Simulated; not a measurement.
## LiC and its competing phases

Method: DFT PBE, scalar-relativistic, plane waves, PAW. Settings: cutoff 420 eV, Γ-centred meshes spaced at most about 0.3 Å⁻¹, and about 0.25 Å⁻¹ or finer for metals (2π included), Gaussian smearing. No spin polarisation.

The zero of energy is the elements' standard structures at the same level; no fitted shifts are applied.

All energies are static (0 K, no zero-point motion). In LiC6 P6/mmm an odd number of electrons in the primitive cell allows no gap without spin; a larger cell or a magnetic state could open one. The reference form of C is held partly by dispersion forces, which this level lacks.

The competitors are the elements and 3 reference phases of this chemical system (from databases or known types: LiC, LiC12, LiC6), relaxed at the same level; other known phases may be missing.

The candidate was reached from: 4-, 6-connected net, elements by coordination.

```yaml
crystal:
  lattice:
    - [6.18961, 0.00000, 0.00000]
    - [0.00000, 2.56280, 0.00000]
    - [0.00000, 0.00000, 4.29852]
  atoms:
    - { symbol: Li, position: [0.16762, 0.75000, 0.89432] }
    - { symbol: Li, position: [0.33238, 0.25000, 0.39432] }
    - { symbol: Li, position: [0.66762, 0.75000, 0.60568] }
    - { symbol: Li, position: [0.83238, 0.25000, 0.10568] }
    - { symbol: C, position: [0.98901, 0.25000, 0.57706] }
    - { symbol: C, position: [0.51099, 0.75000, 0.07706] }
    - { symbol: C, position: [0.48901, 0.25000, 0.92294] }
    - { symbol: C, position: [0.01099, 0.75000, 0.42294] }
```

Task: Where does it stand against these competitors?

Result: Not stable. Its formation energy is 0.123 eV/atom. The lowest competing mixture at this composition is this:

```json
{"phase": "Li", "space group": "-", "source": "element", "share of atoms": "0.4167", "ΔE_f (eV/atom)": "-0.0036"}
{"phase": "LiC6", "space group": "P6/mmm (No. 191)", "source": "Materials Project", "share of atoms": "0.5833", "ΔE_f (eV/atom)": "-0.009"}
```

The lowest database cell of Li (-0.0036) lies slightly below the reference, hence the non-zero entry.

The mixture lies at -0.007 eV/atom, and the candidate lies 130 meV/atom above it (129 meV/atom from unrounded values). The candidate matches no cell in the subsets of the Crystallography Open Database and the Materials Project at hand. It is metastable at best. Whether it is a true minimum wasn't tested by phonons. The Crystallography Open Database lists this formula in another space group (No. 71). It has the FeB type. It holds C–C chains (shortest 1.45 Å).
